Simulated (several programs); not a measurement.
**TiSSe (Janus 1T monolayer) from semi-empirical methods to plane-wave DFT**

A free-standing Janus 1T monolayer of TiSSe, relaxed with r2SCAN in the unnamed code, was computed with several methods. The sheet's in-plane cell has a = 3.488 Å, b = 3.488 Å (γ = 120.0°), and its outermost atoms lie 2.92 Å apart along the normal. Ti has 3 S at 2.41 Å and 3 Se at 2.57 Å; S has 3 Ti at 2.41 Å; Se has 3 Ti at 2.57 Å. Values at 0 K without nuclear motion; spin polarisation is off, and the phase may be a hypothetical one.

```cif
data_structure
_symmetry_space_group_name_H-M 'P 1'
_symmetry_Int_Tables_number 1
_cell_length_a 3.4884
_cell_length_b 3.4884
_cell_length_c 30.3017
_cell_angle_alpha 90.000
_cell_angle_beta 90.000
_cell_angle_gamma 120.000
_cell_volume 319.33
loop_
_atom_site_label
_atom_site_type_symbol
_atom_site_fract_x
_atom_site_fract_y
_atom_site_fract_z
_atom_site_occupancy
Ti1 Ti 0.00000 0.00000 0.29995 1
S1 S 0.33333 0.66667 0.34369 1
Se1 Se 0.66667 0.33333 0.24739 1
```
The sheet repeats along a and b alone.

Gaps and times are for a single point on this cell. Times are rough, from shared hosts (AMD EPYC 9R45 96-Core Processor; Arm Neoverse V1), and each method has its own mesh and cell size. PM6 (MOPAC), PM7 (MOPAC), GFN1-xTB (tblite), GFN2-xTB (tblite) treat a cluster of cells at its zone centre, which samples few k points: where these miss a band edge, the gap comes out too large for that reason alone. Gaps from k meshes are read at a limited set of points (mesh, symmetry points, PBE's band edges), so each method's own least gap may be somewhat smaller. xTB and the PM methods were fitted mostly to molecules, and can miss a solid's gap by electronvolts. Minimal bases can be far off for gaps. Times of the plane-wave rungs are withheld (a dash), since they come from other jobs, hosts and meshes; the meshes of hybrids and Hartree-Fock don't converge their gaps to the digits shown. d marks a direct gap, i an indirect one (no mark: not told apart).

| method | kind | gap (eV) | atoms computed | processor time |
| --- | --- | --- | --- | --- |
| GFN1-xTB (tblite) | tight binding | 0.04 | cluster | – |
| GFN2-xTB (tblite) | tight binding | 0.10 | cluster | – |
| light PBE (260 eV, its own mesh) | light plane-wave | overlap 0.19 | 3 | 4.2 s |
| LDA | semilocal | overlap 0.28 | 3 | – |
| PM7 (MOPAC) | semi-empirical | 4.41 | cluster | – |
| PBE/single zeta (GPAW) | small basis | 0.05 i | 3 | – |
| PBE | semilocal | overlap 0.21 | 3 | – |
| PM6 (MOPAC) | semi-empirical | 4.45 | cluster | – |
| PBE+SOC | semilocal | overlap 0.31 | 3 | – |
| r2SCAN | semilocal | overlap 0.01 | 3 | – |
| HSE06 | hybrid | 0.37 i | 3 | – |
| PBE0 | hybrid | 1.01 i | 3 | – |

Against HSE06 (0.37 eV) and with closed or daggered gaps left aside, the nearest gap at the points sampled is that of GFN2-xTB (tblite) (-0.27 eV) and the farthest that of PM6 (MOPAC) (+4.08 eV). HSE06 is only a yardstick of convenience, and nearness to it can be luck.

With PBE and r2SCAN the bands overlap or touch, or nearly. Semilocal functionals can close a real gap, so this doesn't show a metal; small gaps of other methods may in turn close between the points read or with spin-orbit coupling, and the solid may be a semimetal.

Only the rows marked +SOC include spin-orbit coupling.
